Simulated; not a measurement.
Theory: DFT PBE, scalar-relativistic, plane waves, PAW. Settings: cutoff 420 eV, Γ-centred meshes spaced at most about 0.3 Å⁻¹, and about 0.25 Å⁻¹ or finer for metals (2π included), Gaussian smearing. No spin polarisation.

Temperature and zero-point effects are left out.

Two forms of Al₅H were relaxed alike.

1.

Space group P6/mmm (No. 191). a = 5.219 Å, b = 5.219 Å, c = 4.690 Å, α = 90.00°, β = 90.00°, γ = 120.00°
| atom | site | symmetry | x | y | z |
| --- | --- | --- | --- | --- | --- |
| Al | 3g | mmm | 0.0000 | 0.5000 | 0.5000 |
| Al | 2c | -6m2 | 0.3333 | 0.6667 | 0.0000 |
| H | 1a | 6/mmm | 0.0000 | 0.0000 | 0.0000 |

2.

Space group P-62m (No. 189). a = 4.814 Å, b = 4.814 Å, c = 4.575 Å, α = 90.00°, β = 90.00°, γ = 120.00°
| atom | site | symmetry | x | y | z |
| --- | --- | --- | --- | --- | --- |
| Al | 3g | m2m | 0.3272 | 0.0000 | 0.5000 |
| Al | 2c | -6.. | 0.3333 | 0.6667 | 0.0000 |
| H | 1a | -62m | 0.0000 | 0.0000 | 0.0000 |

Task: Which is lower in energy, and by how much?

Result: Cell 2 is lower, by 269 meV/atom. Cell 1 has the CaCu5 type, space group P6/mmm (No. 191), 18.4 Å³/atom and no gap on its mesh; cell 2 has Al and H ordered on hcp sites, space group P-62m (No. 189), 15.3 Å³/atom and no gap. Counting Al atoms around H (those within 1.25 times the shortest such distance or 1.15 times the sum of covalent radii, 1.27 where that leaves under three; a plus sign parts nearer from farther groups; the shortest distance is added where it exceeds 1.18 times the sum of covalent radii), cell 1 has H 6+12 from 3.0 Å and cell 2 has H 12 from 2.8 Å. The denser one is the lower, and pressure would at first widen the difference. Even the lower one lies +0.28 eV/atom against the reference forms of the elements (uncorrected), so neither is stable at this level. In cell 1, Al on a site of symmetry mmm is surrounded by 4 Al at 2.61 Å and 4 Al at 2.79 Å; Al on a site of symmetry -6m2 has 6 Al at 2.79 Å, 3 Al at 3.01 Å and 3 H at 3.01 Å; around H lie 6 Al at 3.01 Å (long against covalent radii, as for large ions). In cell 2, Al on a site of symmetry m2m has 10 Al at 2.73–2.81 Å and 2 H at 2.78 Å; Al on a site of symmetry -6 has 9 Al at 2.78–2.80 Å and 3 H at 2.78 Å; H is surrounded by 12 Al at 2.78 Å (long against covalent radii, as for large ions). Both come from invented guesses. The lowest form computed isn't among them: it has space group P-6m2 (No. 187), 14.4 Å³/atom and lies 114 meV/atom below the best shown.

H stands nearly free of neighbours here, and without spin polarisation the energy of such atoms comes out too high. With hydrogen, zero-point motion can shift such differences by 10 meV/atom or more. Cells relaxed within their symmetry can be saddle points. Some candidate types were left out of the draw beforehand, so a known form may be missing.
